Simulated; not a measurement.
input.yaml

```yaml
crystal:
  lattice:
    - [4.1305802638, 0.0, 0.0]
    - [-2.0652901319, 3.5771874408, 0.0]
    - [0.0, 0.0, 32.0]
  atoms:
    - { symbol: Gd, position: [0.0, 0.0, 0.5039684937], spin: 7.64 }
    - { symbol: Te, position: [0.3333333333, 0.6666666667, 0.5589597609] }
    - { symbol: I, position: [0.3333333333, 0.6666666667, 0.4370717454] }
  periodic: [true, true, false]
basis:
  ecutwfc: 420
kpoints:
  mp_grid: { grid: [9, 9, 1] }
  band_path:
    path:
      - [0, 0, 0]
      - [0.5, 0, 0]
      - [0.3333333333333, 0.3333333333333, 0]
      - [0, 0, 0]
    npoints: 8
hamiltonian:
  xc: pbe
  dispersion: d3bj
scf:
  occupations: { method: gaussian, width: 0.02 }
  lower_state_search: "off"
output:
  forces: true
  stress: true
  eigenvalues: true
  populations: true
magnetization:
  spin_polarized: true
relax:
  adjacent_minimum: "off"
  f_tol: 0.01
  max_steps: 40
```

Launched with
```bash
dft run input.yaml --threads 4 --pin off --max-ram 10240MiB --backend cpu --events-out ev --progress --plain --runs-dir out
```

Computed with an electronic-structure code, DFT PBE+D3(BJ), scalar-relativistic, plane waves, PAW.

From the run's log, abridged:

```
Warning: output.stress: scf.convergence.dr2_threshold = 1e-7 eV (the SCF's general default) is looser than the 3e-10 eV advised for a printed stress (1e-10 eV for each atom of the cell: 3). ...
Gd: projections on atomic orbitals take those of the free atom [Kr 4d10] 4f7 5s2 5p6 5d1 6s2, of charge +0.00 (hamiltonian.pseudopotentials.projection_atoms); the dataset's partial waves leave at most 2.5e-4 of an orbital's norm unspanned inside its sphere
Pseudopotentials: kind: paw
Pseudopotential: Gd, paw, valence charge 18, recommended cutoff 420 eV (normal)
Pseudopotential: Te, paw, valence charge 16, recommended cutoff 420 eV (normal)
Pseudopotential: I, paw, valence charge 17, recommended cutoff 420 eV (normal)
Functional definition: PBE
Crystal: 3 atoms, lattice volume = 472.828 Å³
Basis set: ecut = 420 eV, 9107 PW (Γ), exchange–correlation on 60×60×432 points (8 copies of the dense FFT grid, shifted against one another)
Bands: 36, of which v1, the nominal top of the filled ones, is band 26 counted from 1 (25 counted from 0)
Symmetry: 6 space group operations
Space group: P3m1 (ITA 156), of the structure as read, at distance tolerance 7.8e-5 Å
Magnetic group: BNS 156.49 (UNI 1279), of the structure as read, at distance tolerance 7.8e-5 Å
k-points: 12 of 81 (time reversal used)
Initial density: superposition of atomic densities (neutral atoms: chi_scale 0, normalization atom)
Starting moments: Σ|m| = 7.64 μB on 1 of 3 sites
Initial wavefunctions: pseudopotential atomic-orbital guess
Functional: x = pbe(κ = 0.804, μ = 0.21951497), c = pbe(β = 0.06672455)
SCF iter   1: F=—  HF=-23827.392734 eV  |F-HF|=—  |Δ(HF+E_count)|=         —  Δρ=7.19e-2 (↑5.78e-2 ↓7.19e-2)  dr2=2.79e0  dr2_m=1.81e1  M=7.000 μB ∫|m|=7.569 μB  β_m=1.00  ethr=3.10e-3  ⟨swp⟩=16.4  Hψ=6132  notcnv=0
spin=Collinear: Resta preconditioning applied to the charge; magnetization (m = ρ↑ − ρ↓) channel mixes plain (no charge-response kernel on spin).
SCF iter   2: F=—  HF=-23824.129447 eV  |F-HF|=—  |Δ(HF+E_count)|=    3.26e0  Δρ=6.74e-3 (↑4.88e-3 ↓6.74e-3)  dr2=1.29e0  dr2_m=3.87e-2  M=7.000 μB ∫|m|=7.051 μB  β_m=0.30  ethr=3.10e-3  ⟨swp⟩=4.4  Hψ=2046  notcnv=0  defer=85
SCF iter   3: F=—  HF=-23827.218795 eV  |F-HF|=—  |Δ(HF+E_count)|=    3.09e0  Δρ=9.43e-3 (↑3.26e-3 ↓9.43e-3)  dr2=7.67e-1  dr2_m=9.99e-2  M=7.000 μB ∫|m|=7.261 μB  β_m=1.00  ethr=2.53e-3  ⟨swp⟩=4.2  Hψ=1943  notcnv=0  defer=86
SCF iter   4: F=—  HF=-23828.194546 eV  |F-HF|=—  |Δ(HF+E_count)|=   9.76e-1  Δρ=2.46e-3 (↑2.46e-3 ↓1.66e-3)  dr2=9.63e-2  dr2_m=1.33e-3  M=7.000 μB ∫|m|=7.165 μB  β_m=0.30  ethr=1.50e-3  ⟨swp⟩=3.3  Hψ=1547  notcnv=0  defer=92
SCF iter   5: F=—  HF=-23828.986302 eV  |F-HF|=—  |Δ(HF+E_count)|=   7.92e-1  Δρ=1.30e-3 (↑7.23e-4 ↓1.30e-3)  dr2=6.98e-3  dr2_m=3.34e-3  M=7.000 μB ∫|m|=7.129 μB  β_m=0.30  ethr=1.89e-4  ⟨swp⟩=4.0  Hψ=1963  notcnv=0  defer=92
SCF iter   6: F=—  HF=-23829.362828 eV  |F-HF|=—  |Δ(HF+E_count)|=   3.77e-1  Δρ=6.49e-4 (↑6.49e-4 ↓5.07e-4)  dr2=3.22e-3  dr2_m=7.77e-4  M=7.000 μB ∫|m|=7.151 μB  β_m=1.00  ethr=1.37e-5  ⟨swp⟩=3.8  Hψ=2058  notcnv=0  defer=92
   ...
SCF iter   8: F=-23829.732430 eV  HF=-23829.732430 eV  |F-HF|=1.50e-8  |Δ(HF+E_count)|=   4.26e-8  Δρ=6.78e-7 (↑6.78e-7 ↓6.01e-7)  dr2=5.15e-9  dr2_m=9.68e-10  M=7.000 μB ∫|m|=7.152 μB  ethr=1.67e-10  ⟨swp⟩=3.8  Hψ=2443  notcnv=0
SCF 3 converged in 8 iterations: F = -23829.732430 eV  dr2 = 5.15e-9
relax step   3: F+E_penalty+E_count = -23829.73242999 eV  Δ(F+E_penalty+E_count) = -4.857e-3 eV  max|allowed force component| = 5.161e-3 eV/Å  Δτ_max = 0.0240 Å  (8 SCF iters, dr2 threshold 4.29e-6 eV, accepted)
SCF iter   1: F=—  HF=-23829.732430 eV  |F-HF|=—  |Δ(HF+E_count)|=         —  Δρ=6.71e-7 (↑6.71e-7 ↓6.02e-7)  dr2=5.15e-9  dr2_m=9.58e-10  M=7.000 μB ∫|m|=7.152 μB  β_m=0.30  ethr=1.00e-11  ⟨swp⟩=1.9  Hψ=2464  notcnv=0
spin=Collinear: Resta preconditioning applied to the charge; magnetization (m = ρ↑ − ρ↓) channel mixes plain (no charge-response kernel on spin).
SCF iter   2: F=-23829.732430 eV  HF=-23829.732430 eV  |F-HF|=1.12e-8  |Δ(HF+E_count)|=   4.55e-9  Δρ=5.09e-7 (↑5.09e-7 ↓4.43e-7)  dr2=2.70e-9  dr2_m=5.57e-10  M=7.000 μB ∫|m|=7.152 μB  ethr=1.00e-11  ⟨swp⟩=3.9  Hψ=2443  notcnv=0
SCF 4 converged in 2 iterations: F = -23829.732430 eV  dr2 = 2.70e-9
relax step   4: F+E_penalty+E_count = -23829.73242999 eV  Δ(F+E_penalty+E_count) = -8.258e-10 eV  max|allowed force component| = 5.121e-3 eV/Å  Δτ_max = 0.0000 Å  (2 SCF iters, accepted)
SCF converged after 2 iterations
Magnetization: 7.0000 μB (29.0000 up, 22.0000 down)
Absolute magnetization: 7.1527 μB (∫|ρ↑−ρ↓|, with the PAW one-centre terms)
Spin contamination: 0.0184 ħ² per cell (⟨S²⟩ above its minimum at these occupations)
Per-site moments (μB) at R_I (Å): [(6.94465585, 1.23153235), (-0.03486291, 1.23153235), (-0.01473051, 1.32630918)]
Free energy (F): -23829.732430 eV
Harris-Foulkes:  -23829.732430 eV  (|F-HF|=1.12e-8)
Internal energy: -23829.732430 eV  (E = F + TS)
E sigma→0 (E₀):  -23829.732430 eV
Fermi energy:    -5.132369 eV
--- Per-component energies (eV) ---
  E_band       = -1388.212946
  E_kinetic    = 772.308627
  E_local      = -102195.294590  (includes V_loc(G=0)·N_el)
  E_nonlocal   = -109.380637
  E_hartree    = 50766.357457
  E_xc         = -485.900849
  E_vxc        = -485.999087  (∫ρ·V_xc dr)
  E_paw        = -15929.581959  (= ΣΔE_a)
  E_vpaw       = -902.567069  (= ΣTr[D̂ρ^β])
  E_aug_tail   = -0.000203  (compensation charges beyond the density's cutoff)
  E_ewald      = 43352.615486
  E_disp       = -0.855760  (pairwise vdW)
  E_smearing   =  0.000000  (= −TS)
--- Forces (eV/Å), atoms counted from 1 ---
  atom   1  Gd     0.00000000     0.00000000     0.00243253
  atom   2  Te     0.00000000     0.00000000    -0.00512625
  atom   3  I      0.00000000     0.00000000     0.00267908
--- 2D stress c σ (N/m, compression-positive) ---
        1.038753       0.000000       0.000000
        0.000000       1.038753       0.000000
        0.000000       0.000000       0.000000
  P = ½ c Tr σ = 1.0388 N/m
--- Band table (eV; the first three rows and the last of 24) ---
  k-point 0 ↑: bands = ["-50.3092", "-50.3092", "-50.3065", "-50.3057", "-50.3057", "-50.1993", "-40.6192", "-40.6192", "-40.6057", "-40.6053", "-40.6053", "-27.6512", "-27.5853", "-27.5853", "-18.2686", "-15.3731", "-9.7430", "-9.6542", "-9.6542", "-9.6513", "-9.6210", "-9.6176", "-9.6176", "-9.1368", "-6.9973", "-6.9973", "-6.6784", "-5.6712", "-5.6712", "-3.2575", "-2.5884", "-2.5884", "-2.1341 (-2.1341°)", "-1.4403", "-1.4403", "-0.7260"]
  k-point 1 ↑: bands = ["-50.3098", "-50.3092", "-50.3064", "-50.3057", "-50.3056", "-50.1980", "-40.6191", "-40.6190", "-40.6056", "-40.6053", "-40.6052", "-27.6459", "-27.6059", "-27.5897", "-18.2211", "-15.3137", "-9.7314", "-9.6578", "-9.6504", "-9.6448", "-9.6283", "-9.6224", "-9.6180", "-9.0457", "-7.4034", "-7.0489", "-6.6713", "-5.9704", "-5.7206", "-3.3790", "-2.6652", "-2.5371", "-1.6922 (-1.6922°)", "-1.5272 (-1.5272°)", "-1.3011", "-0.5221"]
  k-point 2 ↑: bands = ["-50.3113", "-50.3091", "-50.3062", "-50.3056", "-50.3054", "-50.1948", "-40.6189", "-40.6187", "-40.6057", "-40.6049", "-40.6047", "-27.6597", "-27.6303", "-27.6010", "-18.0985", "-15.1559", "-9.7073", "-9.6609", "-9.6441", "-9.6404", "-9.6358", "-9.6281", "-9.6203", "-8.8225", "-8.2122", "-7.2067", "-6.8795", "-6.3582", "-5.7967", "-3.8490", "-2.5922", "-2.3595", "-1.5907 (-1.5907°)", "-0.9735 (-0.9735°)", "-0.6737", "-0.0346"]
  k-point 11 ↓: bands = ["-50.3119", "-50.3117", "-50.3083", "-50.3083", "-50.3083", "-47.1242", "-40.6252", "-40.6238", "-40.6123", "-40.6117", "-40.6115", "-25.5346", "-25.4734", "-25.3720", "-17.7807", "-14.6941", "-8.8378", "-8.7770", "-8.2107", "-7.3926", "-6.8693", "-6.1598", "-4.5328", "-4.4845", "-4.4671", "-4.4484", "-4.4322", "-4.4195", "-4.3286", "-3.0866", "-1.4460", "-0.8025", "-0.7228", "0.3073", "0.7495", "1.0782"]
  ° read free of the cell's end (the report's vacuum.weakly_bound_levels)
--- Relaxed structure (4 steps of the walk, 4 accepted, 0 SCFs on fresh bases) ---
  F+E_penalty+E_count = -23829.73242999 eV   max|allowed force component| = 5.121e-3 eV/Å
  cell:  # Å, volume = 472.8275 Å³
    - [4.13058026, 0.0, 0.0]
    - [-2.06529013, 3.57718744, 0.0]
    - [0.0, 0.0, 32.0]
  atoms:
    - { symbol: Gd, position: [0.0, 0.0, 0.50375454] }
    - { symbol: Te, position: [0.33333333, 0.66666666, 0.55988441] }
    - { symbol: I, position: [0.33333333, 0.66666666, 0.43636103] }
--- Löwdin populations: 3 sites ---
  site symbol       q [e]    m [muB]
     0     Gd     17.6490     7.0741
     1     Te     16.1089    -0.0612
     2      I     17.1417    -0.0170
  spilling = 0.001969 (of n_electrons = 51.000000)
```

The relaxation met its thresholds.

Time: 98 s on 4 threads of Intel(R) Xeon(R) Processor @ 2.70GHz, on a shared host, peak memory 1.2 GiB.

The state reached may not be the lowest one. Spin-orbit coupling is left out, which matters for the bands of heavy elements. Without a Hubbard U the f levels lie too near the Fermi level, so gaps, band edges and the localisation of f electrons are unreliable. The sheet is a generated trial structure of the 1H type, which may not exist.
